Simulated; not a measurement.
# ZnGeP2: a short molecular-dynamics run, part 2 of 2

Aim: set ZnGeP2 (a defect cell, 8 atoms, not relaxed) in motion for 60 steps of 1 fs under a Langevin thermostat at 1200 K, and see how temperature, energy and positions respond.

DFT PBE, plane waves, PAW, scalar-relativistic, no spin polarisation. The steps go on from the part before.

## (3) The log goes on

Output, continued:

```text
md step     9: t =     9.00 fs  T =   776.0 K  F+E_penalty+E_count = -18250.72882625 eV  E_kin = 0.802404 eV  (5 SCF iters)
md step    10: t =    10.00 fs  T =   620.6 K  F+E_penalty+E_count = -18250.69179002 eV  E_kin = 0.641702 eV  (7 SCF iters)
md step    11: t =    11.00 fs  T =   648.2 K  F+E_penalty+E_count = -18250.65726175 eV  E_kin = 0.670248 eV  (5 SCF iters)
md step    12: t =    12.00 fs  T =   675.6 K  F+E_penalty+E_count = -18250.61975645 eV  E_kin = 0.698592 eV  (4 SCF iters)
md step    13: t =    13.00 fs  T =   653.0 K  F+E_penalty+E_count = -18250.57772947 eV  E_kin = 0.675212 eV  (4 SCF iters)
md step    14: t =    14.00 fs  T =   589.8 K  F+E_penalty+E_count = -18250.53249724 eV  E_kin = 0.609885 eV  (5 SCF iters)
md step    15: t =    15.00 fs  T =   604.2 K  F+E_penalty+E_count = -18250.48825590 eV  E_kin = 0.624772 eV  (5 SCF iters)
md step    16: t =    16.00 fs  T =   562.9 K  F+E_penalty+E_count = -18250.44824812 eV  E_kin = 0.582111 eV  (5 SCF iters)
md step    17: t =    17.00 fs  T =   471.1 K  F+E_penalty+E_count = -18250.41250784 eV  E_kin = 0.487174 eV  (4 SCF iters)
md step    18: t =    18.00 fs  T =   417.8 K  F+E_penalty+E_count = -18250.38060612 eV  E_kin = 0.432021 eV  (5 SCF iters)
md step    19: t =    19.00 fs  T =   411.8 K  F+E_penalty+E_count = -18250.35110369 eV  E_kin = 0.425853 eV  (4 SCF iters)
md step    20: t =    20.00 fs  T =   350.0 K  F+E_penalty+E_count = -18250.32328175 eV  E_kin = 0.361892 eV  (7 SCF iters)
md step    21: t =    21.00 fs  T =   382.4 K  F+E_penalty+E_count = -18250.29685565 eV  E_kin = 0.395457 eV  (5 SCF iters)
md step    22: t =    22.00 fs  T =   393.0 K  F+E_penalty+E_count = -18250.27329887 eV  E_kin = 0.406365 eV  (4 SCF iters)
md step    23: t =    23.00 fs  T =   454.9 K  F+E_penalty+E_count = -18250.25781860 eV  E_kin = 0.470443 eV  (5 SCF iters)
md step    24: t =    24.00 fs  T =   417.1 K  F+E_penalty+E_count = -18250.24892130 eV  E_kin = 0.431297 eV  (5 SCF iters)
md step    25: t =    25.00 fs  T =   422.1 K  F+E_penalty+E_count = -18250.24550906 eV  E_kin = 0.436525 eV  (5 SCF iters)
md step    26: t =    26.00 fs  T =   449.1 K  F+E_penalty+E_count = -18250.24382371 eV  E_kin = 0.464432 eV  (5 SCF iters)
md step    27: t =    27.00 fs  T =   429.3 K  F+E_penalty+E_count = -18250.24153797 eV  E_kin = 0.443914 eV  (5 SCF iters)
md step    28: t =    28.00 fs  T =   440.4 K  F+E_penalty+E_count = -18250.24376606 eV  E_kin = 0.455427 eV  (5 SCF iters)
md step    29: t =    29.00 fs  T =   491.7 K  F+E_penalty+E_count = -18250.25447762 eV  E_kin = 0.508422 eV  (5 SCF iters)
md step    30: t =    30.00 fs  T =   500.4 K  F+E_penalty+E_count = -18250.26918597 eV  E_kin = 0.517477 eV  (7 SCF iters)
md step    31: t =    31.00 fs  T =   440.1 K  F+E_penalty+E_count = -18250.28010869 eV  E_kin = 0.455125 eV  (5 SCF iters)
md step    32: t =    32.00 fs  T =   400.7 K  F+E_penalty+E_count = -18250.28803099 eV  E_kin = 0.414340 eV  (4 SCF iters)
md step    33: t =    33.00 fs  T =   435.8 K  F+E_penalty+E_count = -18250.29694315 eV  E_kin = 0.450684 eV  (4 SCF iters)
md step    34: t =    34.00 fs  T =   460.6 K  F+E_penalty+E_count = -18250.30695916 eV  E_kin = 0.476249 eV  (5 SCF iters)
md step    35: t =    35.00 fs  T =   433.1 K  F+E_penalty+E_count = -18250.31930028 eV  E_kin = 0.447910 eV  (4 SCF iters)
md step    36: t =    36.00 fs  T =   510.0 K  F+E_penalty+E_count = -18250.33389606 eV  E_kin = 0.527412 eV  (4 SCF iters)
md step    37: t =    37.00 fs  T =   533.1 K  F+E_penalty+E_count = -18250.34725287 eV  E_kin = 0.551315 eV  (4 SCF iters)
md step    38: t =    38.00 fs  T =   618.3 K  F+E_penalty+E_count = -18250.36069211 eV  E_kin = 0.639414 eV  (5 SCF iters)
md step    39: t =    39.00 fs  T =   590.0 K  F+E_penalty+E_count = -18250.37995435 eV  E_kin = 0.610102 eV  (5 SCF iters)
md step    40: t =    40.00 fs  T =   597.7 K  F+E_penalty+E_count = -18250.40697334 eV  E_kin = 0.618031 eV  (7 SCF iters)
md step    41: t =    41.00 fs  T =   622.4 K  F+E_penalty+E_count = -18250.43620854 eV  E_kin = 0.643657 eV  (5 SCF iters)
md step    42: t =    42.00 fs  T =   583.4 K  F+E_penalty+E_count = -18250.46485073 eV  E_kin = 0.603323 eV  (5 SCF iters)
md step    43: t =    43.00 fs  T =   664.4 K  F+E_penalty+E_count = -18250.49431721 eV  E_kin = 0.687067 eV  (4 SCF iters)
md step    44: t =    44.00 fs  T =   705.4 K  F+E_penalty+E_count = -18250.52588729 eV  E_kin = 0.729479 eV  (5 SCF iters)
md step    45: t =    45.00 fs  T =   760.2 K  F+E_penalty+E_count = -18250.55856874 eV  E_kin = 0.786121 eV  (5 SCF iters)
md step    46: t =    46.00 fs  T =   799.7 K  F+E_penalty+E_count = -18250.59184883 eV  E_kin = 0.826911 eV  (4 SCF iters)
md step    47: t =    47.00 fs  T =   985.6 K  F+E_penalty+E_count = -18250.62758177 eV  E_kin = 1.019189 eV  (5 SCF iters)
md step    48: t =    48.00 fs  T =  1050.9 K  F+E_penalty+E_count = -18250.66674653 eV  E_kin = 1.086703 eV  (5 SCF iters)
md step    49: t =    49.00 fs  T =   964.6 K  F+E_penalty+E_count = -18250.70690505 eV  E_kin = 0.997468 eV  (5 SCF iters)
md step    50: t =    50.00 fs  T =   993.2 K  F+E_penalty+E_count = -18250.74427566 eV  E_kin = 1.027049 eV  (8 SCF iters)
md step    51: t =    51.00 fs  T =  1023.2 K  F+E_penalty+E_count = -18250.77975845 eV  E_kin = 1.058090 eV  (5 SCF iters)
md step    52: t =    52.00 fs  T =  1055.8 K  F+E_penalty+E_count = -18250.81300699 eV  E_kin = 1.091817 eV  (5 SCF iters)
md step    53: t =    53.00 fs  T =  1171.1 K  F+E_penalty+E_count = -18250.84219490 eV  E_kin = 1.210996 eV  (5 SCF iters)
md step    54: t =    54.00 fs  T =  1136.6 K  F+E_penalty+E_count = -18250.86678962 eV  E_kin = 1.175334 eV  (5 SCF iters)
md step    55: t =    55.00 fs  T =  1092.6 K  F+E_penalty+E_count = -18250.88467606 eV  E_kin = 1.129878 eV  (6 SCF iters)
md step    56: t =    56.00 fs  T =  1158.2 K  F+E_penalty+E_count = -18250.89519842 eV  E_kin = 1.197666 eV  (4 SCF iters)
md step    57: t =    57.00 fs  T =  1163.6 K  F+E_penalty+E_count = -18250.89864044 eV  E_kin = 1.203252 eV  (5 SCF iters)
md step    58: t =    58.00 fs  T =  1241.6 K  F+E_penalty+E_count = -18250.89617455 eV  E_kin = 1.283913 eV  (5 SCF iters)
md step    59: t =    59.00 fs  T =  1239.5 K  F+E_penalty+E_count = -18250.88678951 eV  E_kin = 1.281706 eV  (5 SCF iters)
iter 1 solved again at ethr=1.13e-6 eV; its pass at ethr=3.10e-3 eV (dr2=8.14e-4 eV) is discarded
SCF iter   1: F=—  HF=-18250.872629 eV  |F-HF|=—  |Δ(HF+E_count)|=         —  Δρ=7.16e-4  dr2=8.80e-4  ethr=1.13e-6  ⟨swp⟩=2.6  Hψ=3356  notcnv=0
preconditioner: auto → Resta (q_TF=auto, 2.381 Å⁻¹)  ε∞=6.4  [insulator: Δε(μ)=0.599 eV  Ē_g=9.010 eV  σ=0.100 eV  W_gap=1.00  n_scr=36 (ndim 8)  ℏωp=21.0 eV  f_vac=0.004  D(μ)=0.00/eV (n_scr^D=0)  ε∞_Penn≈6.4]
SCF iter   2: F=—  HF=-18250.872493 eV  |F-HF|=—  |Δ(HF+E_count)|=   1.37e-4  Δρ=3.86e-4  dr2=2.06e-4  ethr=1.13e-6  ⟨swp⟩=2.0  Hψ=657  notcnv=0
SCF iter   3: F=—  HF=-18250.872480 eV  |F-HF|=—  |Δ(HF+E_count)|=   1.24e-5  Δρ=1.05e-4  dr2=1.15e-5  ethr=2.86e-7  ⟨swp⟩=2.0  Hψ=922  notcnv=0
SCF iter   4: F=—  HF=-18250.872476 eV  |F-HF|=—  |Δ(HF+E_count)|=   4.00e-6  Δρ=6.58e-5  dr2=4.96e-6  ethr=1.60e-8  ⟨swp⟩=2.1  Hψ=1057  notcnv=0
SCF iter   5: F=—  HF=-18250.872482 eV  |F-HF|=—  |Δ(HF+E_count)|=   6.21e-6  Δρ=2.14e-5  dr2=6.78e-7  ethr=6.90e-9  ⟨swp⟩=2.0  Hψ=912  notcnv=0
SCF iter   6: F=—  HF=-18250.872482 eV  |F-HF|=—  |Δ(HF+E_count)|=   2.19e-8  Δρ=7.89e-6  dr2=1.23e-7  ethr=9.42e-10  ⟨swp⟩=2.0  Hψ=1142  notcnv=0
SCF iter   7: F=—  HF=-18250.872482 eV  |F-HF|=—  |Δ(HF+E_count)|=   2.19e-8  Δρ=2.85e-6  dr2=1.84e-8  ethr=1.70e-10  ⟨swp⟩=2.0  Hψ=1062  notcnv=0
SCF iter   8: F=-18250.872482 eV  HF=-18250.872483 eV  |F-HF|=1.14e-8  |Δ(HF+E_count)|=   1.71e-8  Δρ=2.50e-6  dr2=6.86e-9  ethr=1.11e-11  ⟨swp⟩=5.1  Hψ=2376  notcnv=0
SCF 61 converged in 8 iterations: F = -18250.872482 eV  dr2 = 6.86e-9
md step    60: t =    60.00 fs  T =  1185.3 K  F+E_penalty+E_count = -18250.87248249 eV  E_kin = 1.225739 eV  (8 SCF iters)
NSCF: frozen V_eff on 14 k-points
the band table was solved once a step of the walk had ended and its energy, with any forces and stress, was formed, with the checks that follow a solve (2615 applications of the Hamiltonian). They found nothing against the state; the energy, forces and stress were not computed again (output.eigenvalues in the input reference)
SCF converged after 8 iterations
Free energy (F): -18250.872482 eV
Harris-Foulkes:  -18250.872483 eV  (|F-HF|=1.14e-8)
Internal energy: -18250.872482 eV  (E = F + TS)
E sigma→0 (E₀):  -18250.872482 eV
Entropy (-TS):   -0.000001 eV (-0.000 meV/atom)
Fermi energy:    7.738329 eV
--- Per-component energies (eV) ---
  E_band       = -282.675132
  E_kinetic    = 765.452392
  E_local      = -9677.597864  (includes V_loc(G=0)·N_el)
  E_nonlocal   = 2192.741186
  E_hartree    = 4175.405558
  E_xc         = -672.287558
  E_vxc        = -477.092311  (∫ρ·V_xc dr)
  E_paw        = -9965.377295  (= ΣΔE_a)
  E_vpaw       = -1436.992447  (= ΣTr[D̂ρ^β])
  E_aug_tail   = -0.000081  (compensation charges beyond the density's cutoff)
  E_ewald      = -5069.208820
  E_smearing   = -0.000001  (= −TS)
  E_closure    = -0.000000  (closes the sum)
  Σ components = -18250.872482   (vs F -18250.872482, Δ=0.00e0)
--- Forces (eV/Å), atoms counted from 1 ---
  atom   1  P     -0.46977129     1.07859218     1.09280847
  atom   2  Ge    -0.04300519    -1.56542621     0.32041473
  atom   3  Zn    -0.30927123     0.22640761     0.29021164
  atom   4  Zn    -0.70916731     1.41774653     0.69365218
  atom   5  P      0.27643750    -0.68696098    -1.91901517
  atom   6  Ge     0.24024854     0.14251806     0.97802240
  atom   7  P     -0.11170679     0.21244650    -0.59637716
  atom   8  P      1.12624068    -0.82532503    -0.85972326
  max |Σ_I F_I| component: 6.16e-6 eV/Å
--- Band table (eV; the first three rows and the last of 14) ---
  k-point 0: bands = ["-17.5646", "-17.5634", "-17.5622", "-17.5229", "-17.5188", "-16.7245", "-16.7044", "-16.6436", "-16.5964", "-16.5818", "-6.6659", "-3.7975", "-3.1163", "-2.7927", "-1.6983", "-0.1524", "0.0754", "0.1195", "0.2199", "0.2492", "0.4230", "0.5625", "0.6174", "0.6345", "0.6446", "0.7303", "2.2191", "2.4675", "2.5933", "2.9570", "3.6861", "4.8692", "4.9476", "6.9111", "7.2346", "7.4381", "8.0385", "8.5007", "8.7100", "9.2863", "9.8237", "10.2447", "11.4714", "11.7865"]
  k-point 1: bands = ["-17.5646", "-17.5634", "-17.5622", "-17.5229", "-17.5189", "-16.7245", "-16.7044", "-16.6436", "-16.5964", "-16.5818", "-6.4027", "-4.7141", "-3.2275", "-2.3007", "-1.2701", "-0.3953", "0.0842", "0.1146", "0.2122", "0.2551", "0.3417", "0.5385", "0.5948", "0.6107", "0.6450", "0.7611", "2.1924", "2.6591", "3.1523", "3.6481", "4.3641", "4.9667", "5.2844", "5.4986", "6.1939", "6.5166", "8.4424", "8.5802", "8.8428", "9.1463", "9.3501", "9.9720", "10.4820", "10.9950"]
  k-point 2: bands = ["-17.5646", "-17.5634", "-17.5622", "-17.5229", "-17.5188", "-16.7245", "-16.7044", "-16.6436", "-16.5964", "-16.5818", "-6.4528", "-3.9387", "-3.5877", "-3.1241", "-1.1055", "-0.3256", "0.0389", "0.1078", "0.2059", "0.2415", "0.4297", "0.5615", "0.6177", "0.6504", "0.7947", "1.1355", "2.0621", "2.4472", "3.0512", "3.5403", "4.0542", "4.4158", "4.8976", "5.2203", "6.2393", "6.7656", "8.7817", "8.9805", "9.6227", "10.2213", "10.3416", "10.8713", "11.6027", "11.8073"]
  k-point 13: bands = ["-17.5646", "-17.5634", "-17.5622", "-17.5229", "-17.5188", "-16.7246", "-16.7044", "-16.6436", "-16.5964", "-16.5818", "-6.1762", "-4.6550", "-3.7242", "-2.3819", "-1.1513", "-0.4330", "0.0631", "0.1619", "0.2015", "0.2454", "0.3653", "0.5673", "0.5987", "0.6345", "0.6709", "1.0560", "1.6643", "1.8864", "3.3674", "3.7911", "4.1337", "4.6209", "5.4614", "5.7495", "6.4344", "6.8391", "8.4661", "9.0227", "9.6395", "10.0284", "10.4453", "10.9165", "11.4543", "11.8822"]
--- MD trajectory: 60 steps, t = 0.0 → 60.0 fs ---
  final state: T = 1185.3 K   F+E_penalty+E_count = -18250.87248249 eV   E_kin = 1.225739 eV
```

It took 6.5 min on 2 threads of Arm Neoverse N1, shared host; peak memory 0.51 GiB.

## (4) What the atoms did

The trajectory, every 4 steps (energies from step 0); msd is the mean square displacement from the start, the centre of mass held:

| time (fs) | T (K) | potential energy change (meV/atom) | msd P (Å²) | msd Ge (Å²) | msd Zn (Å²) |
| --- | --- | --- | --- | --- | --- |
| 0.0 | 1050 | 0.0 | 0.000 | 0.000 | 0.000 |
| 4.0 | 1041 | 14.4 | 0.001 | 0.000 | 0.001 |
| 8.0 | 794 | 33.1 | 0.005 | 0.002 | 0.003 |
| 12.0 | 676 | 51.9 | 0.010 | 0.003 | 0.005 |
| 16.0 | 563 | 73.3 | 0.015 | 0.005 | 0.009 |
| 20.0 | 350 | 88.9 | 0.020 | 0.008 | 0.011 |
| 24.0 | 417 | 98.2 | 0.023 | 0.010 | 0.014 |
| 28.0 | 440 | 98.9 | 0.024 | 0.014 | 0.016 |
| 32.0 | 401 | 93.3 | 0.022 | 0.017 | 0.017 |
| 36.0 | 510 | 87.6 | 0.023 | 0.020 | 0.016 |
| 40.0 | 598 | 78.5 | 0.023 | 0.022 | 0.015 |
| 44.0 | 705 | 63.6 | 0.023 | 0.023 | 0.014 |
| 48.0 | 1051 | 46.0 | 0.023 | 0.022 | 0.014 |
| 52.0 | 1056 | 27.7 | 0.022 | 0.019 | 0.015 |
| 56.0 | 1158 | 17.4 | 0.023 | 0.017 | 0.018 |
| 60.0 | 1185 | 20.3 | 0.026 | 0.016 | 0.021 |

time (fs), T (K) and a bar:
```
      0.0       1050 #########################
      3.0       1033 ########################
      5.0       1005 #######################
      8.0        794 ###############
     10.0        621 #########
     13.0        653 ##########
     16.0        563 #######
     18.0        418 #
     21.0        382 
     23.0        455 ###
     26.0        449 ##
     29.0        492 ####
     31.0        440 ##
     34.0        461 ###
     37.0        533 ######
     39.0        590 ########
     42.0        583 ########
     44.0        705 ############
     47.0        986 #######################
     50.0        993 #######################
     52.0       1056 #########################
     55.0       1093 ###########################
     57.0       1164 #############################
     60.0       1185 ##############################
```

## (5) Snapshots as a file

Positions (Å) and forces (eV/Å):

```xyz
8
Lattice="-0.006 5.469 0.014 5.527 -0.006 0.010 2.751 2.717 -5.380" Properties=species:S:1:pos:R:3:forces:R:3 pbc="T T T" time_fs=8.0 T=794 dE=0.2645
P     5.489    5.441   -5.385    0.710   -0.679    0.262
Ge    5.533    2.795   -2.662   -1.025   -1.460   -1.279
Zn    2.768    2.679   -5.325   -0.586    0.123   -0.587
Zn    2.747    5.470   -2.611    0.279   -0.135   -0.600
P     4.169    4.038   -4.082    0.414    1.369    0.166
Ge    1.360    4.019   -1.364    1.145    1.459    1.289
P     6.856    6.804   -3.971   -0.742   -0.581   -0.586
P     4.115    1.438   -1.423   -0.195   -0.097    1.335
8
Lattice="-0.006 5.469 0.014 5.527 -0.006 0.010 2.751 2.717 -5.380" Properties=species:S:1:pos:R:3:forces:R:3 pbc="T T T" time_fs=15.0 T=604 dE=0.5464
P     5.467    5.409   -5.411    0.875   -0.544    0.397
Ge    5.533    2.822   -2.653   -1.177   -1.732   -1.628
Zn    2.783    2.653   -5.307   -0.785    0.009   -0.816
Zn    2.747    5.464   -2.569    0.369   -0.168   -1.100
P     4.145    4.018   -4.119    0.698    1.539    0.516
Ge    1.380    4.033   -1.383    0.926    1.221    1.628
P     6.902    6.796   -3.945   -1.175   -0.477   -0.637
P     4.088    1.431   -1.463    0.270    0.152    1.640
8
Lattice="-0.006 5.469 0.014 5.527 -0.006 0.010 2.751 2.717 -5.380" Properties=species:S:1:pos:R:3:forces:R:3 pbc="T T T" time_fs=22.0 T=393 dE=0.7614
P     5.454    5.388   -5.430    0.833   -0.446    0.498
Ge    5.519    2.830   -2.644   -1.078   -1.655   -1.807
Zn    2.786    2.631   -5.299   -0.968   -0.182   -0.930
Zn    2.754    5.438   -2.541    0.622    0.062   -1.490
P     4.118    4.001   -4.149    1.002    1.678    0.779
Ge    1.397    4.048   -1.403    0.509    0.780    1.899
P     6.918    6.777   -3.915   -1.315   -0.336   -0.747
P     4.068    1.442   -1.485    0.397    0.098    1.798
8
Lattice="-0.006 5.469 0.014 5.527 -0.006 0.010 2.751 2.717 -5.380" Properties=species:S:1:pos:R:3:forces:R:3 pbc="T T T" time_fs=30.0 T=500 dE=0.7655
P     5.437    5.350   -5.441    0.856    0.015    0.542
Ge    5.504    2.825   -2.628   -0.850   -1.559   -1.772
Zn    2.779    2.608   -5.312   -0.861   -0.033   -0.606
Zn    2.767    5.399   -2.521    1.154    0.732   -1.958
P     4.130    4.013   -4.143    0.624    1.239    0.586
Ge    1.411    4.078   -1.432   -0.081   -0.075    2.357
P     6.899    6.752   -3.894   -1.195   -0.304   -0.817
P     4.063    1.435   -1.464    0.353   -0.016    1.668
8
Lattice="-0.006 5.469 0.014 5.527 -0.006 0.010 2.751 2.717 -5.380" Properties=species:S:1:pos:R:3:forces:R:3 pbc="T T T" time_fs=38.0 T=618 dE=0.6740
P     5.416    5.304   -5.434    0.934    0.621    0.460
Ge    5.512    2.821   -2.615   -1.005   -1.609   -1.564
Zn    2.766    2.611   -5.334   -0.754    0.110   -0.209
Zn    2.797    5.370   -2.537    1.265    1.059   -2.020
P     4.146    4.046   -4.110    0.172    0.523    0.287
Ge    1.419    4.105   -1.445   -0.248   -0.448    2.628
P     6.858    6.739   -3.869   -0.853   -0.345   -1.017
P     4.054    1.414   -1.429    0.489    0.089    1.434
8
Lattice="-0.006 5.469 0.014 5.527 -0.006 0.010 2.751 2.717 -5.380" Properties=species:S:1:pos:R:3:forces:R:3 pbc="T T T" time_fs=45.0 T=760 dE=0.4761
P     5.423    5.285   -5.429    0.738    1.055    0.586
Ge    5.519    2.817   -2.617   -0.971   -1.669   -1.248
Zn    2.748    2.612   -5.347   -0.644    0.209    0.078
Zn    2.834    5.350   -2.585    1.034    1.127   -1.435
P     4.167    4.073   -4.073   -0.071   -0.022   -0.164
Ge    1.421    4.120   -1.445   -0.002   -0.313    2.462
P     6.826    6.700   -3.860   -0.663   -0.179   -1.166
P     4.044    1.425   -1.377    0.579   -0.208    0.886
8
Lattice="-0.006 5.469 0.014 5.527 -0.006 0.010 2.751 2.717 -5.380" Properties=species:S:1:pos:R:3:forces:R:3 pbc="T T T" time_fs=52.0 T=1056 dE=0.2217
P     5.436    5.302   -5.416    0.401    1.186    0.831
Ge    5.505    2.818   -2.638   -0.594   -1.664   -0.549
Zn    2.724    2.628   -5.351   -0.515    0.238    0.215
Zn    2.874    5.342   -2.647    0.294    1.180   -0.503
P     4.181    4.103   -4.033   -0.132   -0.347   -0.843
Ge    1.423    4.123   -1.420    0.182   -0.041    1.787
P     6.784    6.679   -3.884   -0.449   -0.092   -1.010
P     4.022    1.438   -1.300    0.813   -0.461    0.072
8
Lattice="-0.006 5.469 0.014 5.527 -0.006 0.010 2.751 2.717 -5.380" Properties=species:S:1:pos:R:3:forces:R:3 pbc="T T T" time_fs=60.0 T=1185 dE=0.1622
P     5.480    5.337   -5.393   -0.470    1.079    1.093
Ge    5.488    2.819   -2.678   -0.043   -1.565    0.320
Zn    2.689    2.636   -5.355   -0.309    0.226    0.290
Zn    2.909    5.369   -2.717   -0.709    1.418    0.694
P     4.169    4.136   -3.976    0.276   -0.687   -1.919
Ge    1.437    4.121   -1.386    0.240    0.143    0.978
P     6.735    6.648   -3.936   -0.112    0.212   -0.596
P     4.013    1.460   -1.217    1.126   -0.825   -0.860
```

## (6) Outcome

This closing draws on all 2 parts.

| quantity | value |
| --- | --- |
| length | 60 steps of 1 fs |
| temperature, first and last step | 1050 and 1185 K |
| temperature, second half | mean 810 K, from 401 to 1242 K |
| potential energy, second half | +57 meV/atom from the start |
| mean square displacement, second half | P 0.023, Ge 0.020, Zn 0.016 Å² |

**Reading.** Against a set 1200 K the second half averages 810 K, going from 500 to 1185 K over that half. No atom gets farther than 0.22 Å from its start, with the drift of the whole removed, against a typical distance of 2.3 Å between sites at the start. A run of 60 fs with 8 atoms shows the motion but fixes no equilibrium value.
